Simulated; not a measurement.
**Levels of theory for Al4SbP3 (ordering on zincblende)**

All numbers come from an electronic-structure code. Non-magnetic throughout. Whether this structure exists isn't addressed.

The cell is an ordered 8-atom cell of Al4SbP3 on the zincblende lattice (R3m); cell and atoms were relaxed with r2SCAN. The symmetry is R3m (No. 160, trigonal); conventional cell a = 3.991 Å, c = 39.261 Å, 22.57 Å³ an atom. P has 4 Al at 2.37–2.42 Å; P has 4 Al at 2.38–2.42 Å; Sb has 4 Al at 2.56–2.65 Å; Al has 4 P at 2.38–2.42 Å; Al has 3 P at 2.42 Å and 1 Sb at 2.65 Å; Al has 1 P at 2.37 Å and 3 Sb at 2.56 Å.

Relaxed lattice by functional, symmetry kept:
```
functional  k mesh  a (Å)   c (Å)  volume (Å³/atom)
       PBE   8×8×8  4.012  39.518             22.96
    r2SCAN   6×6×6  3.991  39.261             22.57
```

Gaps on the r2SCAN cell, each the least over its mesh and the special points:
```csv
level,k mesh,gap (eV),kind,edges,least direct gap (eV)
PBE,8×8×8,0.17,indirect,Γ → F,0.75
PBE+SOC,8×8×8,none (overlap 0.01),–,–,–
r2SCAN,8×8×8,0.40,indirect,Γ → F,1.15
HSE06,4×4×4,0.71,indirect,Γ → F,1.44
PBE0,4×4×4,1.38,indirect,Γ → F,2.12
```
PBE, PBE+SOC: smearing of 0.02 eV; the others have fixed occupations.
Wave cutoffs: 420 eV, 500 eV (r2SCAN).

With HSE06 the valence top lies at Γ and the conduction bottom at F, 0.71 eV higher; the smallest vertical gap, at Γ, is 1.44 eV. Spin-orbit coupling changes the PBE gap by -0.174 eV, and no gap is left.

r2SCAN covers 43 % of the step from PBE to HSE06, while HSE06 needs about 13 times r2SCAN's rough cost (on a coarser mesh). Spin-orbit coupling moves the least or the direct gap by up to 0.17 eV, so it has to be included where a tenth of an eV counts. The levels disagree on the kind of gap: indirect with PBE, r2SCAN, HSE06, PBE0; no gap with PBE+SOC.

Only the levels marked +SOC include spin-orbit coupling.

Gaps or overlaps of about a tenth of an eV are at the limit of these meshes: between the points read a gap can be smaller or closed.

Cost: 7 timed runs behind this (inputs of 8 atoms) needed 14 s to 5.7 min of wall time each (median 61 s), on 4 threads of Intel Xeon Platinum 8259CL (Skylake/Cascade Lake). Among them: PBE band structure, 14 s; r2SCAN single point, 22 s; r2SCAN relaxation, 42 s; PBE relaxation, 61 s; HSE06 single point, 4.8 min; PBE0 single point, 5.7 min. Launch command: `dft run input.yaml --threads 4 --pin off --max-ram 6451MiB --backend cpu --events-out ev --progress --plain --runs-dir out`. This isn't a like-for-like benchmark. The hosts were shared, so the times are rough. The program was a development build.
